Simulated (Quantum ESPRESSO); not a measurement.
# HfO2 (Fm-3m): a volume series of phonon spectra

Aim: how the vibrations of HfO2 shift with volume, and the expansion that follows.

Program: Quantum ESPRESSO 7.5. Level of theory: DFT PBEsol, scalar-relativistic, plane waves, GBRV ultrasoft pseudopotentials. Results are calculated unless marked as measured.

## Step 1: The starting structure

Symmetry: Fm-3m, No. 225, cubic system. Conventional cell: a = 5.115 Å, b = 5.115 Å, c = 5.115 Å, α = 90.00°, β = 90.00°, γ = 90.00°. Nearest to Hf lie 8 O at 2.21 Å. O has 4 Hf at 2.21 Å nearest. Farther neighbours and most contacts between anions are not listed.

Coordinates:

```cif
data_structure
_symmetry_space_group_name_H-M 'P 1'
_symmetry_Int_Tables_number 1
_cell_length_a 3.6169
_cell_length_b 3.6169
_cell_length_c 3.6169
_cell_angle_alpha 60.000
_cell_angle_beta 60.000
_cell_angle_gamma 60.000
_cell_volume 33.46
loop_
_atom_site_label
_atom_site_type_symbol
_atom_site_fract_x
_atom_site_fract_y
_atom_site_fract_z
_atom_site_occupancy
Hf1 Hf 0.00000 0.00000 0.00000 1
O2 O 0.25000 0.25000 0.25000 1
O3 O 0.75000 0.75000 0.75000 1
```

## Step 2: Probe on a coarse mesh

A cheap single point shows whether the cell is a metal or an insulator and how far it is from rest; that sets the k-mesh and the occupations of what follows.

probe.in reads:

```
&control
   calculation = 'scf'
   prefix = 'x'
   outdir = './tmp'
   pseudo_dir = './pseudo'
   tprnfor = .true.
   tstress = .true.
   verbosity = 'high'
/
&system
   ibrav = 0
   nat = 3
   ntyp = 2
   ecutwfc = 45.0
   ecutrho = 270.0
   occupations = 'smearing'
   smearing = 'gaussian'
   degauss = 0.01
/
&electrons
   conv_thr = 1.0d-07
   mixing_beta = 0.7
   electron_maxstep = 100
/
ATOMIC_SPECIES
 Hf    178.4900  Hf.upf
 O      15.9990  O.upf
CELL_PARAMETERS angstrom
     0.000000000    2.557500000    2.557500000
     2.557500000    0.000000000    2.557500000
     2.557500000    2.557500000    0.000000000
ATOMIC_POSITIONS crystal
 Hf     0.000000000   0.000000000   0.000000000
 O      0.250000000   0.250000000   0.250000000
 O      0.750000000   0.750000000   0.750000000
K_POINTS automatic
 6 6 6 0 0 0
```

The run is started by

```bash
$ OMP_NUM_THREADS=1 mpirun -n 8 pw.x -nk 8 -in probe.in > probe.out
```

The program printed:

```text
Program PWSCF v.7.5

     This program is part of the open-source Quantum ESPRESSO suite
     for quantum simulation of materials; please cite
         "P. Giannozzi et al., J. Phys.:Condens. Matter 21 395502 (2009);
         "P. Giannozzi et al., J. Phys.:Condens. Matter 29 465901 (2017);
         "P. Giannozzi et al., J. Chem. Phys. 152 154105 (2020);
     in publications or presentations arising from this work. More details at

     Message from routine setup:
     using ibrav=0 with symmetry is DISCOURAGED, use correct ibrav instead

     G-vector sticks info
     --------------------
     sticks:   dense  smooth     PW     G-vecs:    dense   smooth      PW
     Sum         859     583    187                16865     9257    1639

     Using Slab Decomposition

     bravais-lattice index     =            0
     lattice parameter (alat)  =       6.8349  a.u.
     unit-cell volume          =     225.7738 (a.u.)^3
     number of atoms/cell      =            3
     number of atomic types    =            2
     number of electrons       =        24.00
     number of Kohn-Sham states=           16
     kinetic-energy cutoff     =      45.0000  Ry
     charge density cutoff     =     270.0000  Ry
     scf convergence threshold =      1.0E-07
     mixing beta               =       0.7000
     number of iterations used =            8  plain     mixing
     Exchange-correlation= SLA  PW   PSX  PSC
                           (   1   4  10   8   0   0   0)

     celldm(1)=   6.834858  celldm(2)=   0.000000  celldm(3)=   0.000000
     celldm(4)=   0.000000  celldm(5)=   0.000000  celldm(6)=   0.000000

     crystal axes: (cart. coord. in units of alat)
               a(1) = (   0.000000   0.707107   0.707107 )
               a(2) = (   0.707107   0.000000   0.707107 )
               a(3) = (   0.707107   0.707107   0.000000 )

     reciprocal axes: (cart. coord. in units 2 pi/alat)
               b(1) = ( -0.707107  0.707107  0.707107 )
               b(2) = (  0.707107 -0.707107  0.707107 )
               b(3) = (  0.707107  0.707107 -0.707107 )

     PseudoPot. # 1 for Hf read from file:
     ./pseudo/Hf.upf
     Pseudo is Ultrasoft + core correction, Zval = 12.0
     Using radial grid of  921 points,  8 beta functions with:
                l(1) =   0
                l(2) =   0
                l(3) =   0
                l(4) =   1
                l(5) =   1
                l(6) =   2
                l(7) =   2
                l(8) =   3
     Q(r) pseudized with  6 coefficients,  rinner =    1.200   1.200   1.200
                                                       1.200   1.200   1.200
                                                       1.200

     PseudoPot. # 2 for O  read from file:
     ./pseudo/O.upf
     Pseudo is Ultrasoft + core correction, Zval =  6.0
     Using radial grid of  737 points,  5 beta functions with:
                l(1) =   0
                l(2) =   0
                l(3) =   1
                l(4) =   1
                l(5) =   2
     Q(r) pseudized with  8 coefficients,  rinner =    0.900   0.900   0.900
                                                       0.900   0.900

     atomic species   valence    mass     pseudopotential
     Hf               12.00   178.49000     Hf( 1.00)
     O                 6.00    15.99900     O ( 1.00)

     48 Sym. Ops., with inversion, found

                                    s                        frac. trans.

      isym =  1     identity

 cryst.   s( 1) = (     1          0          0      )
                  (     0          1          0      )
                  (     0          0          1      )

 cart.    s( 1) = (  1.0000000 -0.0000000  0.0000000 )
                  ( -0.0000000  1.0000000  0.0000000 )
                  ( -0.0000000  0.0000000  1.0000000 )

      isym =  2     180 deg rotation - cart. axis [0,0,1]

 cryst.   s( 2) = (     0          1         -1      )
                  (     1          0         -1      )
                  (     0          0         -1      )

 cart.    s( 2) = ( -1.0000000  0.0000000  0.0000000 )
                  (  0.0000000 -1.0000000  0.0000000 )
                  (  0.0000000 -0.0000000  1.0000000 )

      isym =  3     180 deg rotation - cart. axis [0,1,0]

 cryst.   s( 3) = (     0         -1          1      )
                  (     0         -1          0      )
                  (     1         -1          0      )

 cart.    s( 3) = ( -1.0000000 -0.0000000 -0.0000000 )
                  (  0.0000000  1.0000000 -0.0000000 )
                  (  0.0000000  0.0000000 -1.0000000 )

      isym =  4     180 deg rotation - cart. axis [1,0,0]

 cryst.   s( 4) = (    -1          0          0      )
                  (    -1          0          1      )
                  (    -1          1          0      )

 cart.    s( 4) = (  1.0000000  0.0000000 -0.0000000 )
                  ( -0.0000000 -1.0000000 -0.0000000 )
                  ( -0.0000000 -0.0000000 -1.0000000 )

      isym =  5     180 deg rotation - cart. axis [1,1,0]

 cryst.   s( 5) = (    -1          0          1      )
[...]
cart.    s( 5) = ( -0.0000000  1.0000000 -0.0000000 )
[...]
isym =  6     180 deg rotation - cart. axis [1,-1,0]

 cryst.   s( 6) = (     0         -1          0      )
[...]
cart.    s( 6) = (  0.0000000 -1.0000000 -0.0000000 )
[...]
isym =  7      90 deg rotation - cart. axis [0,0,-1]

 cryst.   s( 7) = (     0          1          0      )
[...]
cart.    s( 7) = (  0.0000000  1.0000000  0.0000000 )
[...]
isym =  8      90 deg rotation - cart. axis [0,0,1]

 cryst.   s( 8) = (     1          0         -1      )
[...]
cart.    s( 8) = ( -0.0000000 -1.0000000  0.0000000 )
[...]
isym =  9     180 deg rotation - cart. axis [1,0,1]

 cryst.   s( 9) = (    -1          1          0      )
[...]
cart.    s( 9) = (  0.0000000  0.0000000  1.0000000 )
[...]
isym = 10     180 deg rotation - cart. axis [-1,0,1]

 cryst.   s(10) = (     0          0         -1      )
[...]
cart.    s(10) = ( -0.0000000  0.0000000 -1.0000000 )
[...]
isym = 11      90 deg rotation - cart. axis [0,1,0]

 cryst.   s(11) = (     0          0          1      )
[...]
cart.    s(11) = ( -0.0000000 -0.0000000  1.0000000 )
[...]
isym = 12      90 deg rotation - cart. axis [0,-1,0]

[...]
1.0000   1.0000   1.0000   1.0000   0.0000   0.0000   0.0000   0.0000

          k =-0.3536-0.3536 0.3536 (  1158 PWs)   bands (ev):

   -49.2676 -18.1703 -17.8218 -17.8218  -5.3980  -4.3658   7.6501   7.6501
     8.8252   9.1569  10.0487  10.0487  16.3464  16.3464  18.6360  20.6161

     occupation numbers
     1.0000   1.0000   1.0000   1.0000   1.0000   1.0000   1.0000   1.0000
     1.0000   1.0000   1.0000   1.0000   0.0000   0.0000   0.0000   0.0000

          k = 0.2357 0.0000-0.0000 (  1162 PWs)   bands (ev):

[...]
occupation numbers
[...]
k = 0.3536 0.1179-0.1179 (  1151 PWs)   bands (ev):

[...]
occupation numbers
[...]
k =-0.2357-0.4714 0.4714 (  1153 PWs)   bands (ev):

[...]
occupation numbers
[...]
k =-0.1179-0.3536 0.3536 (  1144 PWs)   bands (ev):

[...]
occupation numbers
[...]
k = 0.0000-0.2357 0.2357 (  1147 PWs)   bands (ev):

[...]
occupation numbers
[...]
k = 0.4714 0.0000-0.0000 (  1150 PWs)   bands (ev):

[...]
occupation numbers
[...]
k =-0.1179-0.5893 0.5893 (  1149 PWs)   bands (ev):

[...]
occupation numbers
[...]
k =-0.0000-0.4714 0.4714 (  1141 PWs)   bands (ev):

[...]
occupation numbers
[...]
k =-0.7071 0.0000 0.0000 (  1162 PWs)   bands (ev):

[...]
occupation numbers
[...]
k =-0.2357-0.4714 0.7071 (  1151 PWs)   bands (ev):

[...]
occupation numbers
[...]
k =-0.1179-0.3536 0.5893 (  1152 PWs)   bands (ev):

   -49.2646 -18.0839 -17.9894 -17.8653  -4.8884  -4.6278   6.9658   7.0167
     8.7922   9.5028  10.6556  11.1048  16.3895  16.8287  18.6957  19.2698

     occupation numbers
     1.0000   1.0000   1.0000   1.0000   1.0000   1.0000   1.0000   1.0000
     1.0000   1.0000   1.0000   1.0000   0.0000   0.0000   0.0000   0.0000

          k =-0.7071 0.2357 0.0000 (  1154 PWs)   bands (ev):

   -49.2635 -18.1184 -17.9672 -17.8909  -4.8013  -4.6259   6.0707   7.5170
     8.8712   9.8384  10.4709  11.7222  16.1821  17.0644  18.4653  19.1367

     occupation numbers
     1.0000   1.0000   1.0000   1.0000   1.0000   1.0000   1.0000   1.0000
     1.0000   1.0000   1.0000   1.0000   0.0000   0.0000   0.0000   0.0000

     the Fermi energy is    14.1203 ev

!    total energy              =    -223.47684374 Ry
     estimated scf accuracy    <          6.0E-10 Ry
     smearing contrib. (-TS)   =      -0.00000000 Ry
     internal energy E=F+TS    =    -223.47684374 Ry

     The total energy is F=E-TS. E is the sum of the following terms:
     one-electron contribution =     -27.06555734 Ry
     hartree contribution      =      27.86550158 Ry
     xc contribution           =     -89.81006175 Ry
     ewald contribution        =    -134.46672623 Ry

     convergence has been achieved in   9 iterations

     negative rho (up, down):  1.170E-01 0.000E+00

     Forces acting on atoms (cartesian axes, Ry/au):

     atom    1 type  1   force =     0.00000000    0.00000000    0.00000000
     atom    2 type  2   force =    -0.00000000    0.00000000    0.00000000
     atom    3 type  2   force =     0.00000000   -0.00000000   -0.00000000
     The non-local contrib.  to forces
     atom    1 type  1   force =    -0.00000000   -0.00000000    0.00000000
     atom    2 type  2   force =    -0.00000000    0.00000000    0.00000000
     atom    3 type  2   force =     0.00000000   -0.00000000   -0.00000000
     The ionic contribution  to forces
     atom    1 type  1   force =    -0.00000000   -0.00000000   -0.00000000
     atom    2 type  2   force =    -0.00000000   -0.00000000   -0.00000000
     atom    3 type  2   force =     0.00000000    0.00000000   -0.00000000
     The local contribution  to forces
     atom    1 type  1   force =     0.00000000    0.00000000    0.00000000
     atom    2 type  2   force =     0.00000000    0.00000000    0.00000000
     atom    3 type  2   force =     0.00000000    0.00000000    0.00000000
     The core correction contribution to forces
     atom    1 type  1   force =     0.00000000   -0.00000000    0.00000000
     atom    2 type  2   force =     0.00000000   -0.00000000   -0.00000000
     atom    3 type  2   force =    -0.00000000   -0.00000000    0.00000000
     The Hubbard contrib.    to forces
     atom    1 type  1   force =     0.00000000    0.00000000    0.00000000
     atom    2 type  2   force =     0.00000000    0.00000000    0.00000000
     atom    3 type  2   force =     0.00000000    0.00000000    0.00000000
     The SCF correction term to forces
     atom    1 type  1   force =     0.00000000    0.00000000    0.00000000
     atom    2 type  2   force =     0.00000000   -0.00000000   -0.00000000
     atom    3 type  2   force =     0.00000000   -0.00000000   -0.00000000

     Total force =     0.000000     Total SCF correction =     0.000000

     Computing stress (Cartesian axis) and pressure

     negative rho (up, down):  1.170E-01 0.000E+00
          total   stress  (Ry/bohr**3)                   (kbar)     P=     -123.45
  -0.00083917  -0.00000000  -0.00000000         -123.45       -0.00       -0.00
  -0.00000000  -0.00083917  -0.00000000           -0.00     -123.45       -0.00
  -0.00000000  -0.00000000  -0.00083917           -0.00       -0.00     -123.45

     kinetic stress (kbar)  28027.77      0.00     -0.00
                                0.00  28027.77     -0.00
                               -0.00     -0.00  28027.77

     local   stress (kbar)  11056.32     -0.00      0.00
                               -0.00  11056.32     -0.00
                                0.00     -0.00  11056.32

     nonloc. stress (kbar)  -7963.25      0.00      0.00
                               -0.00  -7963.25      0.00
                                0.00     -0.00  -7963.25

     hartree stress (kbar)   6052.01      0.00      0.00
                                0.00   6052.01      0.00
                                0.00      0.00   6052.01

     exc-cor stress (kbar)  33961.28      0.00     -0.00
                                0.00  33961.28     -0.00
                               -0.00     -0.00  33961.28

     corecor stress (kbar) -42053.21     -0.00     -0.00
                               -0.00 -42053.21      0.00
                               -0.00      0.00 -42053.21

     ewald   stress (kbar) -29204.36      0.00      0.00
                                0.00 -29204.36      0.00
                                0.00      0.00 -29204.36

     hubbard stress (kbar)      0.00      0.00      0.00
                                0.00      0.00      0.00
[...]
DFT-D   stress (kbar)      0.00      0.00      0.00
[...]
XDM     stress (kbar)      0.00      0.00      0.00
[...]
dft-nl  stress (kbar)      0.00      0.00      0.00
                                0.00      0.00      0.00
                                0.00      0.00      0.00

     TS-vdW  stress (kbar)      0.00      0.00      0.00
                                0.00      0.00      0.00
                                0.00      0.00      0.00

     MDB     stress (kbar)      0.00      0.00      0.00
                                0.00      0.00      0.00
                                0.00      0.00      0.00

     3D-RISM stress (kbar)      0.00      0.00      0.00
                                0.00      0.00      0.00
                                0.00      0.00      0.00

     Writing all to output data dir ./tmp/x.save/ :
     XML data file, charge density, pseudopotentials, collected wavefunctions

   JOB DONE.
```

Wall time 2.1 s (8 MPI ranks of Arm Neoverse V2, shared host).

A gap read on the k-mesh alone can miss the band edges.

This step gave:

```
volume per atom   : 11.15 Å³
pressure          : -12.35 GPa
gap on the k-mesh : 3.643 eV
```

The start is under -12 GPa at this level and looks like an insulator or semiconductor on this mesh.

(Continued in part 2 of 8.)

[Logs are printed without paths, hosts, clocks, repeated set-up lines and the standing remarks that a program may print on its own settings, such as how far it seeks lower states.]

[Hosts, paths, dates, database ids (printed as entryN), source tags and the programs' standing remarks are cut or masked in the printed files.]

[A step with changed settings may run another functional than the one named; its input shows which.]

[Of the runs on displaced cells, only some may be shown.]
